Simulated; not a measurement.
# Stability checks on a candidate for SiS₂

The structure comes from a generated guess, relaxed at this level; another structure or a mixture of phases may lie lower.

These are results of DFT PBE, scalar-relativistic, plane waves, PAW, not measurements. Settings of the last relaxation (3-atom cell): 420 eV, 8×8×1 k points, Gaussian smearing of 0.02 eV, no spin polarisation.

This is a two-dimensional sheet: the third axis spans vacuum and isn't periodic.

```
CELL_PARAMETERS angstrom
3.38404 0.00000 0.00000
0.00000 3.38404 0.00000
0.00000 0.00000 28.80452
ATOMIC_POSITIONS crystal
Si 0.00000 0.00000 0.29509
S 0.00000 0.50000 0.34209
S 0.50000 0.00000 0.24810
```

Formation energies are uncorrected and refer to the elements' standard structures at the same level.

Problem. These tests were run: energy against the elements; random kick, then relaxation without symmetry; phonons on a 2×2×1 q mesh. What do they show?

Solution.

| test | result |
| --- | --- |
| energy against the elements | −0.583 eV/atom |
| random kick, then relaxation without symmetry | returns |
| phonons on a 2×2×1 q mesh | no imaginary mode on the mesh, but the interpolation dips to 33i cm⁻¹ between its points |

It fails none of these tests outright. Whether a mixture of other phases lies lower isn't tested here. Undecided within the accuracy: phonons on a 2×2×1 q mesh.

The reference form of S is held partly by dispersion forces, which this level lacks. The kick test ran on a coarse mesh. The run for the phonons used an 8×8×1 k mesh.

Wall time of the runs, where recorded: PBE single point (3 atoms), 5.2 s; PBE cell relaxation (2 runs, 3 atoms), 27 to 41 s each; PBE phonon run, 6.9 min. They ran on one thread of Arm Neoverse V1. Launch command: `dft run input.yaml --threads 1 --pin off --max-ram 2048MiB --backend cpu --events-out ev --progress --plain --runs-dir out`. Each time covers all that its run computed. The hosts were shared, and the program was a development build.
